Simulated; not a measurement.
**Forms of Si₅O: one energy to predict**

All numbers below come from DFT PBE, scalar-relativistic, plane waves, PAW. All cells share a 420 eV cutoff and Γ-centred k meshes spaced at most about 0.3 Å⁻¹ (about 0.25 or finer for metals, 2π included). No spin polarisation.

Temperature and zero-point effects are left out. Rows are sorted by volume; energies count from the lowest form computed. Coordination counts Si atoms around O (those within 1.25 times the shortest such distance or 1.15 times the sum of covalent radii, 1.27 where that leaves under three; a plus sign parts nearer from farther groups; the shortest distance is added where it exceeds 1.18 times the sum of covalent radii). The table shows 6 of 7 forms computed.

```tsv
row	form	source	atoms	coordination	V (Å³/atom)	gap on mesh (eV)	ΔE (meV/atom)
1	P4/mmm	invented	6	O 8+2 from 2.4 Å	13.3	0	410
2	F-43m	invented	6	O 16 from 2.9 Å	14.5	0	701
3	P6/mmm	invented	6	O 6+12 from 2.7 Å	15.0	0	634
4	I4/mmm	invented	6	O 8 from 2.5 Å	15.1	0	?
5	P-62m	invented	6	O 3	16.5	0	0
6	P6/mmm	invented	6	O 2	20.0	0	56
```

The cell of row 4:

```
CELL_PARAMETERS angstrom
-2.69271 2.69271 3.11890
2.69271 -2.69271 3.11890
2.69271 2.69271 -3.11890
ATOMIC_POSITIONS crystal
Si 0.50000 0.50000 0.50000
Si 0.00000 0.00000 0.50000
Si 0.50000 0.00000 0.00000
Si 0.00000 0.50000 0.00000
Si 0.00000 0.00000 0.00000
O 0.50000 0.50000 0.00000
```

Task: Estimate the missing energy, and say where the row ranks.

Result: 0.45 eV/atom, which puts it above row 1 and below row 3. Counting Si atoms around O, row 4 has O 8 from 2.5 Å and the lowest form (row 5) has O 3. Row 4 holds Si–Si bonds in all directions (shortest 2.46 Å); the lowest form (row 5) holds Si–Si nets (shortest 2.41 Å).

An observed structure of this formula, if there is one, may be missing.

Cells relaxed within their symmetry can be saddle points. Some types were kept out of the candidates beforehand, so the set may lack a known form.

Row 4 belongs with the high-energy forms because its oxygen sits in a roomy cage of eight silicon atoms, with even the shortest contacts far longer than a normal Si–O bond. Oxygen gains most from a few short, strongly polar covalent bonds, and spreading the contact over many distant neighbours forfeits much of that gain. Across rows 1 to 4 the energy rises with the shortest O–Si distance, whereas volume gives no such order. The two low-lying forms have only two or three silicon neighbours around oxygen. That the threefold form lies below the twofold one, although twofold oxygen is the norm in silica, suggests that the silicon framework also weighs in the balance.

The zero gaps contrast with the semiconducting character of familiar silicon-rich oxides, probably because these small ordered cells don't let silicon keep its tetrahedral, electron-precise bonding. The ranking doesn't show whether any of these forms would resist separation into silicon and silica, the usual fate of silicon suboxides on heating.
